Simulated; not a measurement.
**SiO₂: a two-dimensional sheet**

The structure comes from a generated guess, relaxed at this level; another structure or a mixture of phases may lie lower.

Theory: DFT PBE+D3(BJ), scalar-relativistic, plane waves, PAW. Cutoff 420 eV; k points 12×12×1 on the computed 6-atom cell (Γ-centred); Gaussian smearing, width 0.02 eV; no spin polarisation.

The sheet is periodic along a and b; c holds vacuum.

```cif
data_structure
_symmetry_space_group_name_H-M 'P 1'
_symmetry_Int_Tables_number 1
_cell_length_a 2.6876
_cell_length_b 2.6876
_cell_length_c 37.2232
_cell_angle_alpha 90.000
_cell_angle_beta 90.000
_cell_angle_gamma 120.000
_cell_volume 232.85
loop_
_atom_site_label
_atom_site_type_symbol
_atom_site_fract_x
_atom_site_fract_y
_atom_site_fract_z
_atom_site_occupancy
Si1 Si 0.50002 0.49998 0.21989 1
Si2 Si 0.49998 0.50002 0.34428 1
O1 O 0.16669 0.83331 0.24449 1
O2 O 0.83335 0.16665 0.19524 1
O3 O 0.16665 0.83335 0.36893 1
O4 O 0.83331 0.16669 0.31967 1
```

Formation energies are uncorrected and refer to the elements' standard structures at the same level (O₂ as a molecule).

| Quantity | Value |
| --- | --- |
| Layer group | p-3m1 (No. 72) |
| In-plane cell | a = 2.688 Å, b = 2.688 Å, γ = 120.0° |
| Area per atom | 1.04 Å² |
| Thickness between the outermost nuclei | 6.47 Å |
| Formation energy | −2.511 eV/atom |
| Band gap over mesh and path | 6.44 eV |
| Löwdin character of the top 1 eV of the valence band | O 2p 97 % |
| Löwdin character of the lowest 1 eV of the conduction band | Si 3s 46 %, O 2s 25 %, O 2p 14 %, unprojected 10 % |
| Bader charges (e) | Si1 3.24, Si2 3.24, O3 -1.62, O4 -1.62, O5 -1.62, O6 -1.62 |

Levels along Γ–M–K–Γ, in eV from a zero inside the gap, sorted by energy at each point. Points in fractions of the primitive reciprocal vectors: Γ (0.000 0.000 0.000), M (0.500 0.000 0.000), K (0.333 0.333 0.000).
| point | k (1/Å, with 2π) | band 13 | band 14 | band 15 | band 16 | band 17 | band 18 | band 19 |
| --- | --- | --- | --- | --- | --- | --- | --- | --- |
| Γ | 0.000 | -4.24 | -4.23 | -4.23 | -3.62 | 3.23 | 3.67 | 5.12 |
| - | 0.675 | -4.37 | -4.34 | -3.60 | -3.29 | 5.46 | 5.54 | 6.32 |
| M | 1.350 | -4.69 | -4.65 | -4.21 | -4.20 | 4.74 | 4.79 | 7.03 |
| - | 1.739 | -4.55 | -4.32 | -3.93 | -3.86 | 6.14 | 6.17 | 8.31 |
| K | 2.129 | -4.11 | -4.11 | -3.92 | -3.92 | 7.26 | 7.35 | 10.06 |
| - | 2.908 | -5.12 | -5.09 | -3.51 | -3.27 | 6.15 | 6.19 | 7.14 |
| Γ | 3.688 | -4.24 | -4.23 | -4.23 | -3.62 | 3.23 | 3.67 | 5.12 |

The last run used a 12×12×1 mesh for its 6-atom cell and Gaussian smearing of 0.02 eV. Kohn–Sham gaps at this level usually fall short of measured ones.

Cost: one of the runs behind this, the PBE+D3(BJ) single point (6 atoms in its input), needed 69 s of wall time on one thread of AMD EPYC 9R45 (Zen 5), with a peak memory of 0.74 GiB. Command: `dft run input.yaml --threads 1 --pin off --max-ram 2560MiB --backend cpu --events-out ev --progress --plain --runs-dir out`. The host was shared, and the program was a development build.
